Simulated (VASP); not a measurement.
AlAs (zincblende): one LDA single-point calculation in two programs

```
Al As
1.0
     0.00000    2.83892    2.83892
     2.83892    0.00000    2.83892
     2.83892    2.83892    0.00000
Al As
1 1
Cartesian
  0.0000 0.0000 0.0000
  1.4195 1.4195 1.4195
```

Each program uses its own PAW datasets. VASP's cell holds 8 valence electrons and the unnamed code's 18. LDA means the Perdew–Zunger form with relativistic exchange in VASP and the Perdew–Wang form in the unnamed code. The unnamed code's stress includes a Pulay correction; VASP's doesn't.

Cutoffs: 520 eV in VASP, 420 eV in the unnamed code. k meshes: 8×8×8 and 8×8×8.

```csv
,VASP,unnamed code
gap between bands v and c,1.35 eV,1.37 eV
least direct gap,1.81 eV,1.78 eV
pressure,-1.5 GPa,-1.9 GPa
```

Band v is the last that the valence electrons fill when counted band by band, and c is the next. Levels in eV from the top of v, the unnamed code:

| point | v−1 | v | c | c+1 |
| --- | --- | --- | --- | --- |
| Γ | 0.00 | 0.00 | 1.78 | 4.25 |
| X | -2.15 | -2.15 | 1.37 | 2.21 |
| W | -3.15 | -2.80 | 4.25 | 5.52 |
| K | -3.39 | -1.78 | 2.16 | 4.88 |
| L | -0.81 | -0.81 | 1.98 | 4.65 |

VASP:

| point | v−1 | v | c | c+1 |
| --- | --- | --- | --- | --- |
| Γ | 0.00 | 0.00 | 1.81 | 4.23 |
| X | -2.16 | -2.16 | 1.35 | 2.20 |
| W | -3.17 | -2.81 | 4.24 | 5.52 |
| K | -3.40 | -1.79 | 2.15 | 4.87 |
| L | -0.82 | -0.82 | 1.99 | 4.63 |
